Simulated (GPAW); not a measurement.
TiTe in GPAW: the effect of Hubbard term

TiTe:

```
Ti Te
1.0
     0.00000    3.05007    3.05007
     3.05007    0.00000    3.05007
     3.05007    3.05007    0.00000
Ti Te
1 1
Direct
  0.50000 0.50000 0.50000
  0.00000 0.00000 0.00000
```

The cell comes from a database or a generator and needn't be the stable form of this composition.

Alike in all runs:

| Property | Result |
| --- | --- |
| Program | GPAW 26.7.0 |
| Task | single point |
| Functional | r2SCAN |
| Potentials or basis | GPAW PAW data sets (gpaw-data 1.2.1) |
| Cutoff | 600 eV |
| Basis | pw |
| k mesh | 8 × 8 × 8 |
| Occupations | fermi-dirac, width 0.05 eV |
| Spin | no spin polarisation |
| Maxiter | 150 |

| Hubbard term | pressure (GPa) |
| --- | --- |
| none | ? |
| Ti d U = 2 eV | -10.9 |
| Ti d U = 3 eV | -10.5 |
| Ti d U = 4 eV | -10.2 |
| Ti d U = 5 eV | -9.9 |
| Ti d U = 6 eV | -9.6 |
| Ti d U = 8 eV | -9.1 |

Question: What does the run with Hubbard term none give?

Answer: Pressure -11.7 GPa.

Worked out: A straight line through the other rows of the pressure, of slope 0.297 GPa per eV, extrapolates to -11.4 GPa, against the run's -11.7.

Caveats: the PAW data sets were made with another functional, which shifts forces and pressure a little; U without spin polarisation on a metal has little footing (some runs); the U is typed as a test and isn't derived for this compound (some runs).

Wall times with 2 atoms in the input: r2SCAN+U single point (6 runs), 63 to 84 s each; r2SCAN single point, 96 s. They ran on one thread of Arm Neoverse V1. Each time covers all that its run computed. The hosts were shared with other jobs, which can slow a run.
